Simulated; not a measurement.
**Forms of GeSb2Te4: one energy to predict**

The calculation used an electronic-structure code, DFT PBE, scalar-relativistic, plane waves, PAW. All cells share a 420 eV cutoff and Γ-centred k meshes spaced about 0.3 Å⁻¹ or finer (0.25 for metals, 2π included). No spin polarisation.

Temperature and zero-point effects are left out. Rows are sorted by volume; energies count from the lowest form computed. Coordination counts all near atoms (for each partner element, those within 1.25 times its shortest distance or 1.15 times the sum of covalent radii, where it is the nearest in units of that sum or under 1.3; a plus sign parts groups by distance over the sum of covalent radii; a slash parts the counts of unlike sites).

```csv
row,form,source,atoms,coordination,V (Å³/atom),gap on mesh (eV),ΔE (meV/atom)
1,R3m,invented,7,"Ge 3+3, Sb 6, Te 3/3+3/6",32.3,0.33,9
2,R-3m,invented,7,"Ge 6, Sb 6, Te 3/6",32.4,0.49,0
3,P4/mmm,invented,7,"Ge 6, Sb 6, Te 4/6",32.5,0,?
4,I4/mmm,invented,7,"Ge 6, Sb 6, Te 4/5",32.6,0,134
5,"spinel type, Fd-3m",invented,14,"Ge 4, Sb 6, Te 4",36.6,0.53,92
```

The cell of row 3:

```
Ge Sb Te
1.0
     6.12707    0.00000    0.00000
     0.00000    6.12707    0.00000
     0.00000    0.00000    6.06683
Ge Sb Te
1 2 4
Direct
  0.00000 0.00000 0.00000
  0.00000 0.50000 0.50000
  0.50000 0.00000 0.50000
  0.00000 0.50000 0.00000
  0.50000 0.00000 0.00000
  0.00000 0.00000 0.50000
  0.50000 0.50000 0.50000
```

Task: Estimate the missing energy, and say where the row ranks.

Result: 175 meV/atom, which puts it above row 4, the highest in the table. Counting all near atoms, row 3 has Ge 6, Sb 6, Te 4/6 and the lowest form (row 2) has Ge 6, Sb 6, Te 3/6.

An observed structure of this formula, if there is one, may be missing.

No dispersion correction is applied, so the spacing and binding between layers, chains or molecules are poorly described (R-3m, R3m), and this can change margins and order among such cells. These runs have no spin–orbit coupling, which can matter for Sb and Te. Kohn–Sham gaps at this level usually fall short of measured ones. The missing spin–orbit coupling can work the other way here. Cells relaxed within their symmetry can be saddle points. Some types were kept out of the candidates beforehand, so the set may lack a known form.

At 175 meV/atom, the P4/mmm form is the least favourable arrangement computed, although its volume is almost that of the R-3m form. Packing density therefore cannot explain the penalty; the placement of the empty cation sites probably does. The cell is a rocksalt derivative in which three of the four Te atoms have vacancies on opposite sides, leaving one Te p orbital without a σ-bonding partner along that axis. In the layered R-3m form, the three-coordinate Te atoms can direct all three p orbitals towards cations on one side, with the lone pair facing the gap between layers.

Every atom in P4/mmm also sits on an inversion centre, which forbids the off-centre shifts that often stabilise Ge(II) and Sb(III). A gap alone does not ensure low energy: the spinel type has the widest one yet lies at 92 meV/atom, probably because tetrahedral sites suit Ge(II) poorly. The P4/mmm result concerns one ordered vacancy pattern and does not measure the stability of the well-known disordered cubic phase.

Cost: 10 of the runs behind this (PBE cell relaxation; inputs of 7 to 14 atoms) needed 28 s to 11 min of wall time each (median 2.5 min), on 1 to 4 threads of Intel Xeon at 2.7 GHz. Launch command of the longest: `dft run input.yaml --threads 1 --pin off --max-ram 2560MiB --backend cpu --events-out ev --progress --plain --runs-dir out`. The hosts were shared, and the program was a development build.
